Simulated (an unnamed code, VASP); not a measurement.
SnS: VASP beside the unnamed code

```
Sn S
1.0
     2.28523   -2.75952    0.00000
     2.28523    2.75952    0.00000
     0.00000    0.00000    3.61376
Sn S
1 1
Direct
  0.00000 0.00000 0.00000
  0.50000 0.50000 0.50000
```

The cell was built by a generator and needn't be a form met in nature.

Alike in both runs: functional B3LYP; k mesh 4 × 4 × 4; occupations fermi-dirac, width 0.05 eV; no spin polarisation.

|  | VASP | unnamed code |
| --- | --- | --- |
| version | VASP 6.6.1 | unnamed code |
| potentials or method | VASP PAW PBE potentials, release 64 (Sn_d, S) | unnamed-code PAW |
| plane-wave cutoff (eV) | 520 | 420 |
| valence electrons in the cell | 20 | 20 |
| task | band structure | single point |

|  | VASP | unnamed code | unnamed code less VASP |
| --- | --- | --- | --- |
| gap on the k mesh at the Fermi level (eV) | none | none | - |
| pressure (GPa) | 2.8 | 3.1 | +0.24 |
| largest component of the traceless stress (GPa) | 0.94 | 0.99 | +0.053 |

A gap of «none» marks a metal or a gap that the smearing closes.

Caveats: the k mesh is coarse (spacing up to 0.45 Å⁻¹), so the values aren't converged, least of all with exact exchange; the PAW data sets were made with another functional, which shifts forces and pressure a little (VASP); spin-orbit coupling is left out, which moves the levels of the heavy elements (VASP); the PAW data sets come from PBE, with cores solved anew for the run's functional, which leaves a small shift of forces and pressure (unnamed code); the thresholds are loose for stress (unnamed code).

How long it took:

|  | VASP | unnamed code |
| --- | --- | --- |
| wall time | not given | 24 s |
| run on | 1 core | 2 threads |
| processor | Intel Xeon Platinum 8259CL (Skylake/Cascade Lake) | AMD EPYC 7R13 (Zen 3) |
| GPUs | none | 1 NVIDIA H100 GPU |
| launch command | `mpirun -np 1 vasp_std > vasp.out` | not recorded |

Each run was timed once on a host shared with other jobs, which can slow it. A run may also have computed things that aren't shown. The unnamed code was a development build.
